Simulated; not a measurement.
# BaGe₃: the change of pressure and formation energy with volume per atom

Results calculated with an electronic-structure code, not measured. Plane-wave density functional theory, PAW datasets, Gaussian smearing 0.05 eV: one cell in which all forces lie under 0.002 eV/angstrom; stress (xx yy zz yz xz xy) and pressure positive in compression; site moments are of spin alone; formation energy from the elements run alike, uncorrected.

Cell of the first row (space group Pm-3m, No. 221):
```
BaGe3
1.0
      4.4810     0.0000     0.0000
      0.0000     4.4810     0.0000
      0.0000     0.0000     4.4810
Ba Ge
1 3
Direct
  0.00000 0.00000 0.00000
  0.00000 0.50000 0.50000
  0.50000 0.50000 0.00000
  0.50000 0.00000 0.50000
```

Settings of every row: paw set soft_2; functional PBEsol; spin treatment none; moment partition spheres; spin axis none; wave cutoff 420 eV; k mesh 8x8x8; SCF start atoms; lower state search light; symmetry use detected.

Atom first moment, atom hubbard u: 0 on all atoms.

Limits: no spin-orbit coupling, which can matter with elements this heavy; the cell comes from a prototype or a list of computed structures and needn't be the stable phase.

```csv
row,volume per atom (Å³),pressure (GPa),formation energy (eV per atom)
1,22.494,2.451,-0.1183
2,22.963,1.169,-0.1236
3,23.431,0.010,-0.1254
4,23.9,-1.033,-0.1238
5,24.308,-1.854,-0.1201
6,24.368,-1.968,-0.1194
7,24.745,-2.648,-0.114
8,24.886,?,?
```

Question: what pressure and formation energy should row 8 give?

Worked fit of pressure. Take u = (V_r/V)^(2/3) − 1 with V_r = 23.9 Å³ an atom, which is twice the finite (Eulerian) strain; such expansions in the strain, on which the Birch-Murnaghan equation of state is built, carry the rest volume and the bulk modulus. The shown rows have u = 0.04125, 0.02702, 0.0133, 0, -0.01122, -0.01285, -0.0229. Least squares give pressure = −1.0326 + 75.546 × u + 216.57 × u² GPa; a straight line predicts inner rows, each left out in turn, worse (root mean square 0.074 against 0.0017 GPa). The rows lie off it by -0.001, 0.002, 0.000, 0.000, -0.001, 0.000, 0.001. The pressure vanishes at u = 0.0132, or V = 23.44 Å³ an atom, and there the bulk modulus at fixed shape and fractions is B = −V dP/dV = (2/3)(1 + u) dP/du = 54.9 GPa. The withheld row has u = -0.02659, so the fit gives −1.0326 + 75.546 × (-0.02659) + 216.57 × (-0.02659)² = -2.888 GPa.

The calculation gave -2.887 GPa. The fit lies 0.001 GPa (0.019 % of the column's range) below it, one unit of the last digit. This row lies beyond the range of the fit.

Worked fit of formation energy. Take u = (V_r/V)^(2/3) − 1 with V_r = 23.9 Å³ an atom, which is twice the finite (Eulerian) strain; such expansions in the strain, on which the Birch-Murnaghan equation of state is built, carry the rest volume and the bulk modulus. The shown rows have u = 0.04125, 0.02702, 0.0133, 0, -0.01122, -0.01285, -0.0229. Least squares give formation energy = −0.12383 − 0.2296 × u + 8.809 × u² eV per atom; a straight line predicts inner rows, each left out in turn, worse (root mean square 0.003 against 6.4e-05 eV per atom). The rows lie off it by 0.0000, 0.0000, -0.0001, 0.0000, 0.0000, 0.0000, 0.0000. The withheld row has u = -0.02659, so the fit gives −0.12383 − 0.2296 × (-0.02659) + 8.809 × (-0.02659)² = -0.1115 eV per atom.

The calculation gave -0.1115 eV per atom. The fit meets it to the printed digit. This row lies beyond the range of the fit.

Run times: 8 timed runs behind this (PBEsol single point; inputs of 4 atoms) took 2.5 to 3.5 s of wall time each (median 2.6 s), on 2 to 4 threads of Arm Neoverse V2 (where recorded). Launch command of the longest: `dft run input.yaml --threads 2 --pin off --max-ram 2662MiB --backend cpu --events-out ev --progress --plain --runs-dir out`. Some hosts were shared with other jobs. The program was a development build.
